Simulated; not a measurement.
The cell of Ga₂O₃ is invented: random cell by space group and Wyckoff sites (I4mm, No. 107). Lengths were set from tabulated atomic sizes, so they are only a guess.

```yaml
crystal:
  lattice:
    - [-2.05430, 2.05430, 2.20500]
    - [2.05430, -2.05430, 2.20500]
    - [2.05430, 2.05430, -2.20500]
  atoms:
    - { symbol: Ga, position: [0.95442, 0.45442, 0.50000] }
    - { symbol: Ga, position: [0.45442, 0.95442, 0.50000] }
    - { symbol: O, position: [0.63617, 0.63617, 0.00000] }
    - { symbol: O, position: [0.16897, 0.66897, 0.50000] }
    - { symbol: O, position: [0.66897, 0.16897, 0.50000] }
```

Method: DFT PBE, scalar-relativistic, plane waves, PAW. Cutoff 420 eV, Gaussian smearing, Γ-centred meshes. Cell and atoms relax first on a coarse mesh and then on a finer one. In between, the cell is made exact in the group found at 0.06 Å. In metals the finer mesh still leaves noise of several meV/atom or more. The steps can't lower the symmetry of their start. No spin polarisation in the relaxation; trial moments died out in a coarse test.

A guess keeps its type if space group and coordination stay and the shape of the cell changes little (axis ratios within about 15 %, angles within 6°); the volume may change.

Q: Does it keep its structure type, or change into something else?

A: It doesn't keep its type. The symmetry goes from I4mm (No. 107) to I4/mmm (No. 139). The volume per atom grows by 77.7 %, from 7.4 to 13.2 Å³. The shortest distance goes from 0.95 Å (Ga–O) to 1.76 Å (Ga–O). Counting neighbours within 15 % of an atom's shortest distance, the start has Ga 1, O 1/8 and the end Ga 2, O 2/4. In detail, at the end around Ga lie 2 O at 1.76 Å and 2 O at 2.17 Å; O on a site of symmetry 4/mmm has 4 Ga at 2.17 Å and 8 O at 2.79 Å; around O on a site of symmetry -4m2 lie 2 Ga at 1.76 Å and 4 O at 2.79 Å.

```
Ga O
1.0
    -2.16866    2.16866    3.51639
     2.16866   -2.16866    3.51639
     2.16866    2.16866   -3.51639
Ga O
2 3
Direct
  0.50000 0.00000 0.50000
  0.00000 0.50000 0.50000
  0.00000 0.00000 0.00000
  0.75000 0.25000 0.50000
  0.25000 0.75000 0.50000
```

The last run used a 12×12×12 mesh for its 5-atom cell and Gaussian smearing of 0.10 eV. A structure relaxed within its symmetry needn't be a true minimum. Another cell of Ga2O3 relaxed alike, in R3m, lies 0.91 eV/atom lower, so this cell isn't the stable form at this level.

In counts of neighbours, a slash parts the counts of unlike sites.

Wall times with 5 atoms in the input, where recorded: PBE single point (2 runs), 7.1 to 22 s each; PBE cell relaxation (3 runs), 53 s to 2.6 min each. They ran on one thread of Intel Xeon Platinum 8259CL (Skylake/Cascade Lake) or Intel Xeon Platinum 8488C (Sapphire Rapids). Launch command: `dft run input.yaml --threads 1 --pin off --max-ram 2560MiB --backend cpu --events-out ev --progress --plain --runs-dir out`. The times give a sense of scale, and aren't a controlled comparison. The hosts were shared, and the program was a development build.
